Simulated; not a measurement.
Ba2Bi3: a first pass over candidate cells

Theory: DFT PBE, scalar-relativistic, plane waves, PAW. Each cell gets a short relaxation within its symmetry: 420 eV, a coarse mesh through Γ, smearing of 0.2 eV, at most 16 steps to 0.08 eV/Å and 0.8 GPa. No spin polarisation. Energies are free energies per atom, good to about 0.1 eV/atom between metallic cells, end volumes are rough, and groups of ends are read at 0.1 Å.

The candidates are structure types from databases with the species swapped and random cells on Wyckoff sites, with guessed sizes.

| # | made from | sites | V start (Å³/atom) |
| --- | --- | --- | --- |
| 1 | random sites (Cmmm) | Ba 4i; Bi 4g, 2c | 32.8 |
| 2 | Er2Se3 cell (P-4m2) | Ba 2g; Bi 2g, 1b | 30.8 |
| 3 | random sites (P-6m2) | Ba 1a, 1c; Bi 2h, 1e | 40.2 |
| 4 | random sites (P4/mmm) | Ba 1b, 1a; Bi 1d, 2g | 40.5 |
| 5 | random sites (P6/mmm) | Ba 3g, 1a; Bi 6l | 35.1 |
| 6 | random sites (P4_232) | Ba 4b; Bi 6f | 31.9 |
| 7 | Cu3Te2 cell (P4mm) | Ba 1a, 1b; Bi 2c, 1a | 30.4 |
| 8 | Ce2O3 cell (P321) | Ba 2d; Bi 3e | 29.9 |
| 9 | random sites (Pm-3m) | Ba 1b, 1a; Bi 3c | 33.4 |
| 10 | Bi2Se3 cell (R-3m) | Ba 6c; Bi 3a, 6c | 32.3 |
| 11 | La2O3 cell (P-3m1) | Ba 2d; Bi 2d, 1a | 30.7 |
| 12 | random sites (P6/mmm) | Ba 2e; Bi 3f | 35.7 |
| 13 | random sites (P-6m2) | Ba 2g; Bi 1a, 1e, 1d | 34.2 |
| 14 | random sites (P6/mmm) | Ba 3f, 1a; Bi 4h, 2e | 40.2 |
| 15 | random sites (P4/nmm) | Ba 4d; Bi 4e, 2c | 34.9 |
| 16 | random sites (I4mm) | Ba 4b; Bi 4b, 2a | 41.4 |
| 17 | random sites (Im-3m) | Ba 8c; Bi 12e | 33.4 |
| 18 | random sites (I4mm) | Ba 2a, 2a; Bi 4b, 2a | 37.8 |
| 19 | random sites (P6/mmm) | Ba 2c; Bi 2e, 1b | 32.4 |
| 20 | random sites (P-6m2) | Ba 1a, 1b; Bi 1f, 1e, 1c | 40.5 |
| 21 | random sites (Immm) | Ba 2d, 2b; Bi 4i, 2a | 37.3 |
| 22 | Nb3Ga2 cell (P4/mbm) | Ba 4g; Bi 4h, 2a | 32.7 |
| 23 | random sites (P6/mmm) | Ba 1b, 1a; Bi 3f | 32.3 |
| 24 | Ti3C2 cell (P6_3/mmc) | Ba 4f; Bi 4f, 2a | 30.1 |
| 25 | random sites (Pmmm) | Ba 1e, 1c; Bi 2t, 1h | 35.1 |
| 26 | Er2Si3 cell (Pmm2) | Ba 1b, 1d; Bi 1c, 1c, 1a | 36.3 |
| 27 | random sites (Immm) | Ba 4g; Bi 4j, 2c | 37.0 |
| 28 | random sites (P4mm) | Ba 2c; Bi 1a, 1b, 1b | 39.8 |

Problem. What does the screen give?

Solution. The lowest end has space group Immm (No. 71) and 39.3 Å³/atom; only candidate 27 reaches it. The lowest start before relaxing, candidate 26, ends close behind.

```csv
#,E start (eV/atom),E end (eV/atom),end group,V end (Å³/atom),finished,same end as
27,5.67,0.00,Immm,39.3,yes,-
26,0.32,0.11,Pmmm,40.6,yes,-
11,1.30,0.13,P-3m1,46.0,yes,-
10,1.32,0.16,R-3m,44.0,yes,-
5,2.09,0.16,P6/mmm,43.9,yes,-
2,1.21,0.25,P-4m2,44.1,yes,-
18,0.95,0.29,I4mm,43.2,yes,-
1,4.04,0.29,Cmmm,46.2,yes,-
21,0.48,0.31,I4/mmm,44.1,yes,-
7,1.32,0.31,P4mm,46.7,stopped early,-
13,1.46,0.33,P-6m2,52.6,yes,-
25,2.83,0.36,Pmmm,44.3,yes,-
22,0.57,0.40,P4/mbm,39.5,yes,-
24,2.50,0.44,P6_3/mmc,49.7,yes,-
17,1.11,0.45,Im-3m,49.2,yes,-
28,2.61,0.48,P4mm,53.4,yes,-
12,6.38,0.55,P6/mmm,63.6,yes,-
8,8.32,0.56,P-62m,37.1,stopped early,-
15,1.61,0.68,P4/nmm,47.6,yes,-
16,1.42,0.72,I4mm,49.2,yes,-
20,2.97,0.73,P-6m2,47.9,yes,-
9,1.45,0.77,Pm-3m,48.8,yes,-
19,3.86,0.80,P6/mmm,56.4,yes,-
23,3.53,0.87,P6/mmm,56.5,yes,-
3,2.67,0.90,P-6m2,61.4,yes,-
4,4.10,1.18,P4/mmm,58.8,yes,-
6,4.82,1.25,P4_232,79.4,yes,-
14,2.24,1.25,P6/mmm,47.8,yes,-
```

Energies count from the lowest end; groups are read at 0.1 Å. Cells stopped early, at the step cap or the time limit, are upper bounds. Ends are matched loosely, so a merged end can be a slightly distorted copy, and ends listed apart can be strained forms of one structure.

Spin–orbit coupling, which can matter for Bi, is left out. The runs shown took about 50 CPU minutes on Intel(R) Xeon(R) Processor @ 2.70GHz, a shared host. Some candidate types were left out of the draw beforehand, so a known form may be missing.
